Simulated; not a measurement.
Single point with PBE, no spin polarisation. Cutoff 420 eV, PAW datasets, 6×6×6 Γ-centred k mesh, fermi-dirac filling (width 0.0137 eV).

Computed maps in the lattice plane spanned by a (left to right, 4.14 Å, 13 points from zero) and b (bottom to top, 4.14 Å, 13 points from zero), 90° apart, at height 0.500 along c. The fields are smooth PAW ones with compensation charges, not the true ones near nuclei.

Valence density. Digits on a logarithmic scale: 0 up to 0.03 e/Å³, each further digit a factor of 1.6, 9 from 1.3 e/Å³ up:
```
5689975555555
5899996555555
6999997555555
6999997555555
5799986555555
5567765555555
5555555567765
5555555689997
6555555799999
6555555799999
5555555699998
5555555579986
5556655556655
```

ELF. Ten even steps from '0' (0.12) to '9' (0.98):
```
1001100222222
0037610133332
0179940133232
0169830133332
1014300233332
2000001221112
2211122100000
1233332003410
0233331038961
0232331049971
0233331016730
1222222001100
2100012210001
```

Question: The cell is YbCo2Ge2. Which atoms lie within 0.2 Å of this plane, and where (fractions of a and b)?

Answer: Co at (0.75, 0.25), Co at (0.25, 0.75). The whole cell:
```yaml
crystal:
  lattice:
    - [0.00000, 4.14477, 0.00000]
    - [4.14477, 0.00000, 0.00000]
    - [2.07239, 2.07239, -4.81388]
  atoms:
    - { symbol: Ge, position: [0.37500, 0.37500, 0.25000] }
    - { symbol: Ge, position: [0.62500, 0.62500, 0.75000] }
    - { symbol: Co, position: [0.75000, 0.25000, 0.50000] }
    - { symbol: Co, position: [0.25000, 0.75000, 0.50000] }
    - { symbol: Yb, position: [0.00000, 0.00000, 0.00000] }
```

Origin: a known structure type with other elements, at an estimated volume, so it need not be a known compound. Caveats: no spin polarisation, so a magnetic state may lie lower; f levels without a U or exact exchange are poorly placed.

The run behind this (5 atoms in its input) took 65 s on one thread (processor not recorded). The program was a development build.
